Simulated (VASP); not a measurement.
# Bi₂Te₃: layer in an electric field

Bi₂Te₃, sheet, 5 atoms in the cell. RPBE; PAW potentials Te, Bi_d (PBE set).

Vacuum (Å): 10; k-point spacing in the plane (1/Å): 0.25; In-plane mesh in multiples of three: yes; Starting cell: layer relaxed first with the same functional; Layers: 1; Field step (eV/Å): 0.1.

## Input

INCAR.step1:
```
ALGO = Normal
AMIN = 0.01
DIPOL = 0.5 0.5 0.5
EDIFF = 1E-7
EFIELD = -0.4
ENCUT = 320
GGA = RP
IDIPOL = 3
ISMEAR = 0
KPAR = 4
LASPH = True
LCHARG = False
LDIPOL = True
LREAL = False
LWAVE = False
NELM = 150
PREC = Accurate
SIGMA = 0.02
```

INCAR.step2, as INCAR.step1 but for:
```
- EFIELD = -0.4
+ EFIELD = -0.2
```

INCAR.step3 changes the same tag again: EFIELD = -0.1.

INCAR.step4, as INCAR.step3 but for:
```
- EFIELD = -0.1
```

INCAR.step5 to INCAR.step7 change the same tag again: EFIELD = 0.1, 0.2, 0.4.

KPOINTS:
```
Automatic mesh
0
Gamma
  9 9 1
  0 0 0
```

POSCAR:
```
Bi2Te3
1.0
    4.4830081570      0.0000000000      0.0000000000
    2.2415040785      3.8823989493      0.0000000000
    0.0000000000      0.0000000000     17.6007424208
Te Bi
3 2
Direct
    0.0000000000      0.0000000000      0.5000000000
    0.3333333333      0.3333333333      0.7159210742
    0.6666666667      0.6666666667      0.2840789258
    0.3333333333      0.3333333333      0.3817675148
    0.6666666667      0.6666666667      0.6182324852
```

Commands (each step's output is kept before the next begins):
```
cat potpaw_PBE.64/Te/POTCAR potpaw_PBE.64/Bi_d/POTCAR > POTCAR
cp INCAR.step1 INCAR
mpirun -np 4 vasp_std > vasp.out
rm WAVECAR CHG
cp INCAR.step2 INCAR
mpirun -np 4 vasp_std > vasp.out
rm WAVECAR CHG
cp INCAR.step3 INCAR
mpirun -np 4 vasp_std > vasp.out
rm WAVECAR CHG
cp INCAR.step4 INCAR
mpirun -np 4 vasp_std > vasp.out
rm WAVECAR CHG
cp INCAR.step5 INCAR
mpirun -np 4 vasp_std > vasp.out
rm WAVECAR CHG
cp INCAR.step6 INCAR
mpirun -np 4 vasp_std > vasp.out
rm WAVECAR CHG
cp INCAR.step7 INCAR
mpirun -np 4 vasp_std > vasp.out
```

## Result

- Polarisability along the normal (Å³ per cell): 13.75
- 4 pi alpha over area (Å): 9.93

Field series:

| EFIELD (eV/Å) | dipole along z (e Å, as printed) | gap on the mesh (eV) |
|---|---|---|
| -0.400 | -0.3821 | 0.938 |
| -0.200 | -0.1910 | 0.941 |
| -0.100 | -0.0955 | 0.942 |
| 0.000 | 0.0000 | 0.943 |
| 0.100 | 0.0955 | 0.942 |
| 0.200 | 0.1910 | 0.941 |
| 0.400 | 0.3821 | 0.938 |

Limits: In strong fields electrons can gather in the vacuum; the last points may hold such a state; spin-orbit coupling, left out here, moves the band edges of Bi compounds by some tenths of an eV; the ions are held, so this is the electronic part of the response.

VASP 6.6.1 took 113 s on 4 cores (Intel Xeon 6975P-C (Granite Rapids)), a shared host.
